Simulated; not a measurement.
A generator proposed this cell of Mo₂S₃.

```xyz
10
Lattice="3.6691 0.0000 0.0000 -1.8345 3.1775 0.0000 0.0000 0.0000 17.0612" Properties=species:S:1:pos:R:3 pbc="T T T"
Mo    0.0000    0.0000   14.2176
Mo    0.0000    0.0000    2.8435
Mo    0.0000    0.0000    5.6871
Mo    0.0000    0.0000   11.3741
S     0.0000    2.1183   15.6394
S     0.0000    2.1183    4.2653
S     0.0000    2.1183    9.9523
S     1.8345    1.0592    1.4218
S     1.8345    1.0592    7.1088
S     1.8345    1.0592   12.7959
```

These are results of an electronic-structure code, DFT PBE, scalar-relativistic, plane waves, PAW, not measurements. Settings: cutoff 420 eV, Γ-centred mesh 6×6×1 on the computed 10-atom cell, Gaussian smearing of 0.10 eV; collinear spin from starting moments 1.0 1.0 1.0 1.0 0.0 0.0 0.0 0.0 0.0 0.0 μB.

The zero of energy is the elements' standard structures at the same level; no fitted shifts are applied.

Question: What does a single point on this coarse mesh give?

Answer: The pressure is -7.9 GPa (the mean over three directions, positive in compression), the largest force is 1.21 eV/Å, and the energy is −0.28 eV/atom against the elements. The shortest distance is 2.55 Å.

Question: How much does it gain on relaxing, and where does it end?

Answer: Relaxing gains about 0.26 eV/atom (the start's value is from the coarse mesh, so the gain is rough) in 25 ionic steps and ends at −0.54 eV/atom on the finer mesh. The symmetry stays P6_3/mmc (No. 194). The volume per atom shrinks by 5.6 %, from 19.9 to 18.8 Å³. The shortest distance goes from 2.55 Å (Mo–S) to 2.41 Å (Mo–S). The ratio c/a of the conventional cell changes by a factor of 1.45. Conventional cell: a = 3.181 Å, c = 21.436 Å. Around Mo lie 6 S at 2.41–2.51 Å; S on a site of symmetry 3m has 3 Mo at 2.41 Å; around S on a site of symmetry -6m2 lie 6 Mo at 2.51 Å.

The last run used a 12×12×2 mesh (in the run's order of axes) for its 10-atom cell and Gaussian smearing of 0.10 eV. Weakly bound directions are ill-defined at this level, which has no dispersion term. The reference form of S is held partly by dispersion forces, which this level lacks. The relaxation can't lower the symmetry of the start. Symmetry constrained the relaxation, so the result can be a saddle point.

Wall times with 10 atoms in the input, where recorded: PBE single point, 33 s; PBE cell relaxation (2 runs), 5.8 to 6.7 min each. They ran on one thread of Arm Neoverse N1. Launch command: `dft run input.yaml --threads 1 --pin off --max-ram 2560MiB --backend cpu --events-out ev --progress --plain --runs-dir out`. The times give a sense of scale, and aren't a controlled comparison. The hosts were shared, so the times are rough. The program was a development build.
